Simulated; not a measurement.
An input:

```yaml
crystal:
  lattice:
    - [2.9673887785, 0.0, 0.0]
    - [0.0, 2.9673887785, 0.0]
    - [0.0, 0.0, 2.9690301327]
  atoms:
    - { symbol: Cr, position: [0.0, 0.0, 0.0], spin: 1.3 }
    - { symbol: Cr, position: [0.5, 0.5, 0.5], spin: -1.3 }
hamiltonian:
  xc: revpbe
  pseudopotentials:
    kind: paw
    paw:
      Cr: "pseudopotentials/Cr.paw"
basis:
  ecutwfc: 420
  fft_grid_basis: typed
kpoints:
  mp_grid: { grid: [12, 12, 12], shift: [0, 0, 0] }
magnetization:
  spin_polarized: true
scf:
  occupations: { method: fermi_dirac, width: 0.05 }
  lower_state_search: "off"
output:
  stress: true
```

and its output:

```
Engine: dft, aarch64-unknown-linux-gnu
Pseudopotentials: kind: paw
Pseudopotential: Cr, paw, valence charge 14, recommended cutoff 420 eV (normal) 
Functional definition: revPBE
  parameter kappa = 1.245
  parameter beta = 0.06672455060314922
  exchange = pbe_x(kappa = kappa, mu = beta*pi^2/3)
  correlation = pbe_c(beta = beta)
Crystal: 2 atoms, lattice volume = 26.143 Å³
Basis set: ecut = 420 eV, 485 PW (Γ)
Bands: 20, of which v1, the nominal top of the filled ones, is band 14 counted from 1 (13 counted from 0)
Symmetry: 16 space group operations
Space group: P4/mmm (ITA 123), of the structure as read, at distance tolerance 3.0e-5 Å
Magnetic group: BNS 123.350 (UNI 1010), of the structure as read, at distance tolerance 3.0e-5 Å
k-points: 196 of 1728
Non-local potential: Cr, projectors of the file, l = 0: 3, l = 1: 2, l = 2: 3, l = 3: 1
PAW form: soft (Blöchl's): semilocal exchange-correlation on the pseudo side does not see the compensation charge
PAW frozen core: Cr, regenerated for the run's functional, and the local potential with it (the file was generated under x = pbe(κ = 0.804, μ = 0.2195149727645171), c = pbe(β = 0.06672455060314922))
PAW one-centre angular grid: Cr, 590 points (default); XC on 64 Gauss nodes
Initial density: superposition of atomic densities (chi_scale 0.1, normalization cell)
Starting moments: Σ|m| = 2.6 μB on 2 of 2 sites
Starting magnetic order: antiferromagnet; a translation exchanges its spin sublattices: spin-degenerate at every k-point
Initial wavefunctions: pseudopotential atomic-orbital guess
Functional: x = revpbe(κ = 1.245, μ = 0.2195149727645171), c = pbe(β = 0.06672455060314922)
SCF iter   1: F=—  HF=-6765.055905 eV  |F-HF|=—  |Δ(HF+E_count)|=         —  Δρ=1.27e-1 (↑1.27e-1 ↓1.27e-1)  dr2=1.25e1  dr2_m=5.52e-1  M=0.000 μB ∫|m|=1.773 μB  β_m=0.30  ethr=3.10e-3  ⟨swp⟩=3.5  Hψ=13589  notcnv=0
SCF iter   2: F=—  HF=-6762.615099 eV  |F-HF|=—  |Δ(HF+E_count)|=    2.44e0  Δρ=6.41e-2 (↑6.41e-2 ↓6.41e-2)  dr2=3.49e0  dr2_m=1.12e-1  M=0.000 μB ∫|m|=2.019 μB  β_m=0.30  ethr=3.10e-3  ⟨swp⟩=2.0  Hψ=8937  notcnv=0  defer=91
SCF iter   3: F=—  HF=-6761.841612 eV  |F-HF|=—  |Δ(HF+E_count)|=   7.73e-1  Δρ=2.06e-2 (↑2.06e-2 ↓2.06e-2)  dr2=1.04e-1  dr2_m=2.22e-2  M=0.000 μB ∫|m|=2.418 μB  β_m=1.00  ethr=3.10e-3  ⟨swp⟩=2.2  Hψ=7795  notcnv=0  defer=89
SCF iter   4: F=—  HF=-6761.830796 eV  |F-HF|=—  |Δ(HF+E_count)|=   1.08e-2  Δρ=1.20e-2 (↑1.20e-2 ↓1.20e-2)  dr2=1.08e-1  dr2_m=4.12e-3  M=0.000 μB ∫|m|=2.557 μB  β_m=1.00  ethr=3.70e-4  ⟨swp⟩=2.6  Hψ=9209  notcnv=0  defer=22
SCF iter   5: F=—  HF=-6761.810844 eV  |F-HF|=—  |Δ(HF+E_count)|=   2.00e-2  Δρ=9.62e-3 (↑9.62e-3 ↓9.62e-3)  dr2=4.04e-3  dr2_m=2.10e-2  M=0.000 μB ∫|m|=2.757 μB  β_m=1.00  ethr=3.70e-4  ⟨swp⟩=3.0  Hψ=7840  notcnv=0  defer=8
SCF iter   6: F=—  HF=-6761.817909 eV  |F-HF|=—  |Δ(HF+E_count)|=   7.07e-3  Δρ=5.85e-3 (↑5.85e-3 ↓5.85e-3)  dr2=1.46e-3  dr2_m=7.75e-3  M=0.000 μB ∫|m|=2.886 μB  β_m=1.00  ethr=1.44e-5  ⟨swp⟩=2.2  Hψ=6942  notcnv=0  defer=2
SCF iter   7: F=—  HF=-6761.829571 eV  |F-HF|=—  |Δ(HF+E_count)|=   1.17e-2  Δρ=4.24e-3 (↑4.24e-3 ↓4.24e-3)  dr2=2.06e-4  dr2_m=4.24e-3  M=0.000 μB ∫|m|=2.985 μB  β_m=0.30  ethr=5.20e-6  ⟨swp⟩=3.0  Hψ=7859  notcnv=0  defer=2
Mixer restart at iter 7: flushing history
spin-set hold released at iteration 7 (site moments contracting): the magnetisation degrees of freedom join the quasi-Newton model from the next iteration; the mixer history was flushed
SCF iter   8: F=—  HF=-6761.842173 eV  |F-HF|=—  |Δ(HF+E_count)|=   1.26e-2  Δρ=6.00e-3 (↑6.00e-3 ↓6.00e-3)  dr2=1.18e-4  dr2_m=8.59e-3  M=0.000 μB ∫|m|=3.050 μB  β_m=0.65  ethr=7.37e-7  ⟨swp⟩=2.1  Hψ=6702  notcnv=0
SCF iter   9: F=—  HF=-6761.861244 eV  |F-HF|=—  |Δ(HF+E_count)|=   1.91e-2  Δρ=7.38e-3 (↑7.38e-3 ↓7.38e-3)  dr2=5.13e-4  dr2_m=1.29e-2  M=0.000 μB ∫|m|=3.217 μB  β_m=0.40  ethr=4.21e-7  ⟨swp⟩=2.8  Hψ=8235  notcnv=0
SCF iter  10: F=—  HF=-6761.869656 eV  |F-HF|=—  |Δ(HF+E_count)|=   8.41e-3  Δρ=7.26e-3 (↑7.26e-3 ↓7.26e-3)  dr2=1.88e-3  dr2_m=1.21e-2  M=0.000 μB ∫|m|=3.382 μB  β_m=0.22  ethr=4.21e-7  ⟨swp⟩=2.8  Hψ=8202  notcnv=0
SCF iter  11: F=—  HF=-6761.873969 eV  |F-HF|=—  |Δ(HF+E_count)|=   4.31e-3  Δρ=3.48e-3 (↑3.48e-3 ↓3.48e-3)  dr2=3.26e-4  dr2_m=2.81e-3  M=0.000 μB ∫|m|=3.499 μB  β_m=0.68  ethr=4.21e-7  ⟨swp⟩=2.7  Hψ=8558  notcnv=0
SCF iter  12: F=—  HF=-6761.881684 eV  |F-HF|=—  |Δ(HF+E_count)|=   7.71e-3  Δρ=7.41e-4 (↑7.41e-4 ↓7.41e-4)  dr2=1.91e-5  dr2_m=1.25e-4  M=0.000 μB ∫|m|=3.874 μB  β_m=0.88  ethr=4.21e-7  ⟨swp⟩=2.9  Hψ=8984  notcnv=0
SCF iter  13: F=—  HF=-6761.881756 eV  |F-HF|=—  |Δ(HF+E_count)|=   7.17e-5  Δρ=1.62e-4 (↑1.62e-4 ↓1.62e-4)  dr2=3.41e-7  dr2_m=6.16e-6  M=0.000 μB ∫|m|=3.843 μB  β_m=0.94  ethr=6.84e-8  ⟨swp⟩=2.0  Hψ=7088  notcnv=0
iter 14 did not close the SCF: its close was put off for a magnetic moment that had not settled (scf_convergence_deferred on its scf_iter line)
SCF iter  14: F=-6761.881769 eV  HF=-6761.881769 eV  |F-HF|=1.72e-7  |Δ(HF+E_count)|=   1.28e-5  Δρ=2.05e-5 (↑2.05e-5 ↓2.05e-5)  dr2=8.07e-9  dr2_m=9.52e-8  M=0.000 μB ∫|m|=3.853 μB  β_m=0.97  ethr=3.57e-10  ⟨swp⟩=4.7  Hψ=11613  notcnv=0
SCF iter  15: F=-6761.881769 eV  HF=-6761.881769 eV  |F-HF|=1.22e-9  |Δ(HF+E_count)|=   2.99e-7  Δρ=2.85e-6 (↑2.85e-6 ↓2.85e-6)  dr2=6.93e-10  dr2_m=1.69e-9  M=0.000 μB ∫|m|=3.854 μB  ethr=2.88e-11  ⟨swp⟩=1.6  Hψ=12230  notcnv=0
SCF 1 converged in 15 iterations: F = -6761.881769 eV  dr2 = 6.93e-10
SCF converged after 15 iterations
Magnetization: 0.0000 μB (14.0000 up, 14.0000 down)
Absolute magnetization: 3.8543 μB (∫|ρ↑−ρ↓|, with the PAW one-centre terms)
Spin contamination: 1.1606 ħ² per cell (⟨S²⟩ above its minimum at these occupations)
Per-site moments (μB) at R_I (Å): [(1.7978701589669823, 1.0602520378623987), (-1.7978701589669823, 1.0602520378623987)]
Free energy (F): -6761.881769 eV
Harris-Foulkes:  -6761.881769 eV  (|F-HF|=1.22e-9)
Internal energy: -6761.878582 eV  (E = F + TS)
E sigma→0 (E₀):  -6761.880176 eV
Entropy (-TS):   -0.003187 eV (-1.594 meV/atom)
Fermi energy:    16.937170 eV
--- Per-component energies (eV) ---
  E_band       = -353.532468
  E_kinetic    = 681.740416
  E_local      = -2569.638052  (includes V_loc(G=0)·N_el)
  E_nonlocal   = 156.876281
  E_hartree    = 1105.491241
  E_xc         = -278.637794
  E_vxc        = -354.848626  (∫ρ·V_xc dr)
  E_paw        = -2396.943783  (= ΣΔE_a)
  E_vpaw       = -478.643841  (= ΣTr[D̂ρ^β])
  E_aug_tail   = 0.000618  (compensation charges beyond the density's cutoff)
  E_ewald      = -3460.694658
  E_core_change = -0.072849  (= ΣΔE_core)
  E_smearing   = -0.003187  (= −TS)
  E_closure    = 0.000000  (closes the sum)
  Σ components = -6761.881769   (vs F -6761.881769, Δ=0.00e0)
--- Stress (GPa, compression-positive) ---
       -8.541031       0.000000       0.000000
        0.000000      -8.541031       0.000000
        0.000000       0.000000      -8.703526
  P = ⅓ Tr σ = -8.5952 GPa (-85.952 kbar)
```

Timing: the revPBE equation of state behind this (2 atoms in its input) took 4.6 s of wall time on 2 threads of Arm Neoverse V2. The host was shared with other jobs. The program was a development build.
